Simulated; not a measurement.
**Guessed and relaxed cells of YN**

The cell of YN is invented: 6-connected net, two elements spread over the vertices (Cm, No. 8). Its size is a rough estimate.

start.cif

```cif
data_structure
_symmetry_space_group_name_H-M 'Cm'
_symmetry_Int_Tables_number 8
_cell_length_a 5.0739
_cell_length_b 5.0772
_cell_length_c 5.6028
_cell_angle_alpha 90.000
_cell_angle_beta 90.000
_cell_angle_gamma 90.000
_cell_volume 144.34
loop_
_atom_site_label
_atom_site_type_symbol
_atom_site_symmetry_multiplicity
_atom_site_Wyckoff_symbol
_atom_site_fract_x
_atom_site_fract_y
_atom_site_fract_z
_atom_site_occupancy
Y1 Y 2 a 0.75000 0.00000 0.41240 1
Y2 Y 2 a 0.00000 0.00000 0.00000 1
N1 N 2 a 0.25000 0.00000 0.58760 1
N2 N 2 a 0.50000 0.00000 0.00000 1
```

Method: DFT PBE, scalar-relativistic, plane waves, PAW. Cutoff 420 eV, Gaussian smearing, Γ-centred meshes. Cell and atoms relax first on a coarse mesh and then on a converged one. In between, the cell is made exact in the group found at 0.06 Å. The steps can't lower the symmetry of their start. No spin polarisation.

end.cif

```cif
data_structure
_symmetry_space_group_name_H-M 'Fm-3m'
_symmetry_Int_Tables_number 225
_cell_length_a 4.9059
_cell_length_b 4.9059
_cell_length_c 4.9059
_cell_angle_alpha 90.000
_cell_angle_beta 90.000
_cell_angle_gamma 90.000
_cell_volume 118.08
loop_
_atom_site_label
_atom_site_type_symbol
_atom_site_symmetry_multiplicity
_atom_site_Wyckoff_symbol
_atom_site_fract_x
_atom_site_fract_y
_atom_site_fract_z
_atom_site_occupancy
Y1 Y 4 b 0.50000 0.00000 0.00000 1
N1 N 4 a 0.00000 0.00000 0.00000 1
```

The symmetry goes from Cm (No. 8) to Fm-3m (No. 225), and the primitive cell from 4 to 2 atoms. The end has the rock salt type. The volume per atom shrinks by 18.2 %, from 18.0 to 14.8 Å³. The shortest distance goes from 2.54 Å (Y–N) to 2.45 Å (Y–N). The energy falls by about 1.5 eV/atom (the start's value is from the coarse mesh). The end is written in a standard setting, so origin, axes and order of atoms can differ from the start's.

```
Volume per atom                             : 14.76 Å³
Density                                     : 5.79 g/cm³
Formation energy                            : −1.699 eV/atom
Gap on the 12×12×12 mesh of the 2-atom cell : 0.21 eV
```

Energies over the elements count from the elements' standard structures at the same level (N₂ as a molecule), with no fitted energy shifts. It lies below the elements, which doesn't yet make it stable against other compounds or structures.

The last run used Gaussian smearing of 0.01 eV. Kohn–Sham gaps at this level usually fall short of measured ones. Small gaps are read on the mesh alone, and bands can cross between its points. Symmetry constrained the relaxation, so the result can be a saddle point. In all, the 3 runs took 74 s on 1 thread of Arm Neoverse V1, with other jobs on the host.
